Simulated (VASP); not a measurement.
# Al: convergence, nudged elastic band

Al, slab, 13 atoms in the cell. LDA, nudged elastic band; PAW potentials Al (LDA set). VASP 6.6.1.

Wanted: barrier within 0.02 eV.

Path: Al hops from a hollow site to the next hollow site of Al(100); Moving images: 3.

The series start from Cutoff ENCUT (eV): 250; k mesh: 3 × 3 × 1; SCF threshold EDIFF (eV): 1e-5; PREC: Normal; LREAL: no. Each series keeps the choices made before it, and each single choice may use up half of a tolerance. Times cover all steps of a run.

## Cutoff ENCUT (eV)

| Cutoff ENCUT (eV) | Barrier (eV) |
|---|---|
| 200 | 0.851 |
| 250 | 0.857 |
| 300 | 0.865 |
| 350 | 0.868 |
| 400 (reference) | 0.870 |

## k mesh

| k mesh | Barrier (eV) | Time (s) |
|---|---|---|
| 2 × 2 × 1 | 0.946 | 435 |
| 3 × 3 × 1 | 0.865 | 811 |
| 4 × 4 × 1 (reference) | 0.847 | 939 |

## SCF threshold EDIFF (eV)

| SCF threshold EDIFF (eV) | Barrier (eV) | Time (s) |
|---|---|---|
| 0.001 | 0.848 | 606 |
| 0.0001 | 0.848 | 832 |
| 1e-5 | 0.847 | 939 |
| 1e-6 (reference) | 0.847 | 1515 |

## PREC

| PREC | Barrier (eV) | Time (s) |
|---|---|---|
| Normal | 0.848 | 606 |
| Accurate | 0.848 | 1055 |

## Question

The rows run from the loosest to the tightest (no order: PREC). For each series: choose the loosest value from which every tighter one stays within half of the tolerance; where there is no order, keep the first row unless others stay within half of the tolerance and take at least 30 % less time, and then take the fastest.

## Answer

- Cutoff ENCUT (eV): 300
- k mesh: 4 × 4 × 1, the tightest run, since the next looser one is off by more than half of the tolerance (convergence isn't shown beyond it)
- SCF threshold EDIFF (eV): 0.001
- PREC: Normal

## All choices together

| Input | Barrier (eV) | Time (s) |
|---|---|---|
| chosen settings | 0.848 | 606 |
| reference settings throughout | 0.849 | 2168 |

The chosen settings stay within the tolerance of the reference run, but the reference itself isn't shown to be converged in: k mesh.

## The input

INCAR.step1:
```
ALGO = Normal ; EDIFF = 0.001
EDIFFG = -0.02 ; ENCUT = 300
GGA = CA ; IBRION = 2
ISIF = 2 ; ISMEAR = 1
KPAR = 3 ; LASPH = True
LCHARG = False ; LREAL = False
LWAVE = False ; NELM = 100
NSW = 100 ; POTIM = 0.5
PREC = Normal ; SIGMA = 0.1
```

INCAR.step3:
```
ALGO = Normal ; EDIFF = 0.001
EDIFFG = -0.05 ; ENCUT = 300
GGA = CA ; IBRION = 1
IMAGES = 3 ; ISMEAR = 1
LASPH = True ; LCHARG = False
LREAL = False ; LWAVE = False
NELM = 100 ; NSW = 200
POTIM = 0.3 ; PREC = Normal
SIGMA = 0.1 ; SPRING = -5
```

KPOINTS:
```
Automatic mesh
0
Gamma
  4 4 1
  0 0 0
```

00/POSCAR:
```
Al
1.0
    5.7270133843      0.0000000000      0.0000000000
    0.0000000000      5.7270133843      0.0000000000
    0.0000000000      0.0000000000     19.2196100000
Al
13
Selective dynamics
Direct
    0.0000000000      0.0000000000      0.3121811525  F F F
    0.5000000000      0.0000000000      0.3121811525  F F F
    0.0000000000      0.5000000000      0.3121811525  F F F
    0.5000000000      0.5000000000      0.3121811525  F F F
    0.2500000000      0.2500000000      0.4160709692  T T T
    0.7500000000      0.2500000000      0.4116253494  T T T
    0.2500000000      0.7500000000      0.4116253494  T T T
    0.7500000000      0.7500000000      0.4054617916  T T T
    0.9853422401      0.9853422401      0.5096707142  T T T
    0.5146577599      0.9853422401      0.5096707142  T T T
    0.9853422401      0.5146577599      0.5096707142  T T T
    0.5146577599      0.5146577599      0.5096707142  T T T
    0.2500000000      0.2500000000      0.5859548141  T T T
```

01/POSCAR:
```
Al
1.0
    5.7270133843      0.0000000000      0.0000000000
    0.0000000000      5.7270133843      0.0000000000
    0.0000000000      0.0000000000     19.2196100000
Al
13
Selective dynamics
Direct
    0.0000000000      0.0000000000      0.3121811525  F F F
    0.5000000000      0.0000000000      0.3121811525  F F F
    0.0000000000      0.5000000000      0.3121811525  F F F
    0.5000000000      0.5000000000      0.3121811525  F F F
    0.2499349792      0.2499940609      0.4144933981  T T T
    0.7492115044      0.2499948031      0.4126304874  T T T
    0.2509815211      0.7500274138      0.4094873992  T T T
    0.7480964497      0.7500141812      0.4066171207  T T T
    0.9867585639      0.9759549494      0.5064398108  T T T
    0.5037259359      0.9876792133      0.5104515492  T T T
    0.9867569521      0.5240473654      0.5064391523  T T T
    0.5037259035      0.5123203286      0.5104518799  T T T
    0.1265461186      0.2499685047      0.5927517898  T T T
```

02/POSCAR:
```
Al
1.0
    5.7270133843      0.0000000000      0.0000000000
    0.0000000000      5.7270133843      0.0000000000
    0.0000000000      0.0000000000     19.2196100000
Al
13
Selective dynamics
Direct
    0.0000000000      0.0000000000      0.3121811525  F F F
    0.5000000000      0.0000000000      0.3121811525  F F F
    0.0000000000      0.5000000000      0.3121811525  F F F
    0.5000000000      0.5000000000      0.3121811525  F F F
    0.2503708335      0.2500065846      0.4133416520  T T T
    0.7494018174      0.2500067302      0.4137437745  T T T
    0.2521266149      0.7499857209      0.4074425244  T T T
    0.7477358564      0.7499852424      0.4079489043  T T T
    1.0040610513      0.9721370927      0.5048175291  T T T
    0.4924958635      0.9865981707      0.5101559355  T T T
    1.0040610113      0.5278626520      0.5048174988  T T T
    0.4924958309      0.5134021055      0.5101557133  T T T
    0.0014927802      0.2500188620      0.5975466798  T T T
```

03/POSCAR:
```
Al
1.0
    5.7270133843      0.0000000000      0.0000000000
    0.0000000000      5.7270133843      0.0000000000
    0.0000000000      0.0000000000     19.2196100000
Al
13
Selective dynamics
Direct
    0.0000000000      0.0000000000      0.3121811525  F F F
    0.5000000000      0.0000000000      0.3121811525  F F F
    0.0000000000      0.5000000000      0.3121811525  F F F
    0.5000000000      0.5000000000      0.3121811525  F F F
    0.2507715775      0.2500046846      0.4126068515  T T T
    0.7500464599      0.2500056864      0.4145236664  T T T
    0.2518904439      0.7499848456      0.4065815598  T T T
    0.7490052135      0.7499732479      0.4095276572  T T T
    1.0137039966      0.9759659246      0.5064459678  T T T
    0.4953821225      0.9876870286      0.5104560930  T T T
    1.0137030556      0.5240333943      0.5064460957  T T T
    0.4953823004      0.5123133343      0.5104558453  T T T
   -0.1263177740      0.2500344821      0.5927494191  T T T
```

04/POSCAR:
```
Al
1.0
    5.7270133843      0.0000000000      0.0000000000
    0.0000000000      5.7270133843      0.0000000000
    0.0000000000      0.0000000000     19.2196100000
Al
13
Selective dynamics
Direct
    0.0000000000      0.0000000000      0.3121811525  F F F
    0.5000000000      0.0000000000      0.3121811525  F F F
    0.0000000000      0.5000000000      0.3121811525  F F F
    0.5000000000      0.5000000000      0.3121811525  F F F
    0.2500000000      0.2500000000      0.4116346904  T T T
    0.7500000000      0.2500000000      0.4160784660  T T T
    0.2500000000      0.7500000000      0.4054619829  T T T
    0.7500000000      0.7500000000      0.4116346904  T T T
    1.0146596683      0.9853403317      0.5096796487  T T T
    0.4853403317      0.9853403317      0.5096796487  T T T
    1.0146596683      0.5146596683      0.5096796487  T T T
    0.4853403317      0.5146596683      0.5096796487  T T T
   -0.2500000000      0.2500000000      0.5859571710  T T T
```

POSCAR.step1:
```
Al
1.0
    5.7270133843      0.0000000000      0.0000000000
    0.0000000000      5.7270133843      0.0000000000
    0.0000000000      0.0000000000     19.2196100000
Al
13
Selective dynamics
Direct
    0.0000000000      0.0000000000      0.3121811525  F F F
    0.5000000000      0.0000000000      0.3121811525  F F F
    0.0000000000      0.5000000000      0.3121811525  F F F
    0.5000000000      0.5000000000      0.3121811525  F F F
    0.2500000000      0.2500000000      0.4175321456  T T T
    0.7500000000      0.2500000000      0.4175321456  T T T
    0.2500000000      0.7500000000      0.4175321456  T T T
    0.7500000000      0.7500000000      0.4175321456  T T T
    0.0000000000      0.0000000000      0.5228831386  T T T
    0.5000000000      0.0000000000      0.5228831386  T T T
    0.0000000000      0.5000000000      0.5228831386  T T T
    0.5000000000      0.5000000000      0.5228831386  T T T
    0.2500000000      0.2500000000      0.5871283392  T T T
```

POSCAR.step2:
```
Al
1.0
    5.7270133843      0.0000000000      0.0000000000
    0.0000000000      5.7270133843      0.0000000000
    0.0000000000      0.0000000000     19.2196100000
Al
13
Selective dynamics
Direct
    0.0000000000      0.0000000000      0.3121811525  F F F
    0.5000000000      0.0000000000      0.3121811525  F F F
    0.0000000000      0.5000000000      0.3121811525  F F F
    0.5000000000      0.5000000000      0.3121811525  F F F
    0.2500000000      0.2500000000      0.4175321456  T T T
    0.7500000000      0.2500000000      0.4175321456  T T T
    0.2500000000      0.7500000000      0.4175321456  T T T
    0.7500000000      0.7500000000      0.4175321456  T T T
    0.0000000000      0.0000000000      0.5228831386  T T T
    0.5000000000      0.0000000000      0.5228831386  T T T
    0.0000000000      0.5000000000      0.5228831386  T T T
    0.5000000000      0.5000000000      0.5228831386  T T T
   -0.2500000000      0.2500000000      0.5871283392  T T T
```

Commands (each step's output is kept before the next begins):
```
cat potpaw_LDA.64/Al/POTCAR > POTCAR
cp INCAR.step1 INCAR
cp POSCAR.step1 POSCAR
mpirun -np 3 vasp_std > vasp.out
cp POSCAR.step2 POSCAR
mpirun -np 3 vasp_std > vasp.out
# 00 and 04 hold the relaxed ends; the images between are interpolated (pair-distance (IDPP))
cp INCAR.step3 INCAR
mpirun -np 3 vasp_std > vasp.out
```

Limits: the slab is thin and the surface cell small, so the value carries both errors.

The chosen input took VASP 6.6.1 606 s on 3 cores (AMD EPYC 7571), a shared host.
